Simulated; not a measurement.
How far is PAW off for LaN?

```
La N
1.0
     0.00000    2.80644    2.80644
     2.80644    0.00000    2.80644
     2.80644    2.80644    0.00000
La N
1 1
Direct
  0.00000 0.00000 0.00000
  0.25000 0.25000 0.25000
```

Atom numbers follow the list: La1, N2.

The cell was built from the zincblende type and relaxed in the same program, and has space group F-43m; it needn't be a known or the stable phase.

Spin–orbit coupling is left out, though it moves levels of the heavy atoms by tenths of an eV or more.

All numbers are computed: DFT, PBE, PAW with the program's default frozen-core files, scalar-relativistic; DFT, PBE, all-electron LAPW, scalar-relativistic.

For PAW: a Γ-centred 11×11×11 k mesh, Fermi–Dirac smearing of 0.05 eV, cutoff 420 eV, no spin polarisation. LAPW targets a basis error of 1 meV/atom. The runs share mesh, smearing and spin set-up. Plane-wave (PAW) pressures include the program's estimate of the Pulay term.

Stress and pressure are positive in compression.

Levels count from the top of the valence band.

PAW results:

```tsv
quantity	PAW
pressure (GPa)	0.00
band gap (eV)	1.170
highest filled level at K (eV)	-0.294
lowest empty level at K (eV)	2.112
highest filled level at Γ (eV)	-1.931
lowest empty level at Γ (eV)	1.170
highest filled level at X (eV)	0.000
lowest empty level at X (eV)	2.249
```

Question: What does LAPW (all electrons) give for the same quantities?

Answer: 
```json
{"quantity": "pressure (GPa)", "LAPW": "0.03"}
{"quantity": "band gap (eV)", "LAPW": "1.173"}
{"quantity": "highest filled level at K (eV)", "LAPW": "-0.294"}
{"quantity": "lowest empty level at K (eV)", "LAPW": "2.113"}
{"quantity": "highest filled level at Γ (eV)", "LAPW": "-1.930"}
{"quantity": "lowest empty level at Γ (eV)", "LAPW": "1.173"}
{"quantity": "highest filled level at X (eV)", "LAPW": "0.000"}
{"quantity": "lowest empty level at X (eV)", "LAPW": "2.251"}
```

Cost: of two timed runs behind this (inputs of 2 atoms), the shorter took 17 s of wall time and the longer 28 s, on one thread (processor not recorded). The program was a development build.
